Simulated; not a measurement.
Method: DFT PBE, scalar-relativistic, plane waves, PAW. All cells share a 420 eV cutoff and Γ-centred k meshes spaced about 0.3 Å⁻¹ or finer (0.25 for metals, 2π included). No spin polarisation in the final relaxations.

Temperature and zero-point effects are left out. All come from trial cells, and lower structures may exist.

Question: Order these relaxed structures of TiMo4 by energy, lowest first, with the energy over the lowest of them.
A. Space group R-3m (No. 166), trigonal, a = 4.458 Å, c = 13.736 Å. Ti has 8 Mo at 2.74–2.80 Å and 6 Mo at 3.13 Å; around Mo on its first site lie 7 Mo at 2.71–2.77 Å, 1 Ti at 2.80 Å, 3 Ti at 3.13 Å and 3 Mo at 3.18 Å; Mo on its second site is surrounded by 5 Mo at 2.70–2.72 Å, 3 Ti at 2.74 Å and 6 Mo at 3.18–3.19 Å.
B. Space group C2/m (No. 12), monoclinic, a = 12.916 Å, b = 4.442 Å, c = 2.780 Å, β = 98.1°. Ti has 6 Mo at 2.72–2.74 Å, 2 Ti at 2.78 Å and 6 Mo at 3.14–3.15 Å; around Mo on its first site lie 7 Mo at 2.70–2.78 Å, 1 Ti at 2.72 Å, 5 Mo at 3.14–3.18 Å and 1 Ti at 3.14 Å; Mo on its second site is surrounded by 6 Mo at 2.70–2.78 Å, 2 Ti at 2.74 Å, 2 Ti at 3.15 Å and 4 Mo at 3.16–3.22 Å.
C. Space group Fmmm (No. 69), orthorhombic, a = 3.155 Å, b = 4.525 Å, c = 22.236 Å. Ti has 4 Mo at 2.74 Å, 4 Ti at 2.76 Å, 2 Ti at 3.15 Å and 4 Mo at 3.19 Å; around Mo on its first site lie 8 Mo at 2.71–2.76 Å and 6 Mo at 3.15–3.17 Å; Mo on its second site has 6 Mo at 2.71–2.76 Å, 2 Ti at 2.74 Å, 4 Mo at 3.15–3.16 Å and 2 Ti at 3.19 Å.
D. Space group I4/m (No. 87), tetragonal, a = 7.070 Å, c = 3.154 Å. Ti has 8 Mo at 2.76 Å, 4 Mo at 3.14 Å and 2 Ti at 3.15 Å; Mo is surrounded by 6 Mo at 2.72 Å, 2 Ti at 2.76 Å, 1 Ti at 3.14 Å and 5 Mo at 3.14–3.20 Å.

Answer: A (0 meV/atom), D (14 meV/atom), B (39 meV/atom), C (89 meV/atom). Forms: A Ti and Mo ordered on bcc sites, R-3m; D Ti and Mo ordered on bcc sites, I4/m; B Ti and Mo ordered on bcc sites, C2/m; C Ti and Mo ordered on bcc sites, Fmmm. Counting all near atoms (those within 1.25 times the shortest distance at each site; a plus sign parts nearer from farther groups): A has Ti 8+6, Mo 8+6; D has Ti 8+6, Mo 8+6; B has Ti 8+6, Mo 8+6; C has Ti 8+6, Mo 8+6.

For metals, differences of a few meV/atom aren't resolved. With atoms moved at random, R-3m came back. Without a clear test, and held by symmetry: I4/m, C2/m and Fmmm. Some structure types and database cells were kept out of the candidates from the start, so a known form may be missing.

Timing: 8 of the runs behind this (PBE cell relaxation; inputs of 5 atoms) needed 16 s to 5.4 min of wall time each (median 77 s), on one thread of Arm Neoverse V2. Launch command: `dft run input.yaml --threads 1 --pin off --max-ram 2560MiB --backend cpu --events-out ev --progress --plain --runs-dir out`. The hosts were shared with other jobs. The program was a development build.
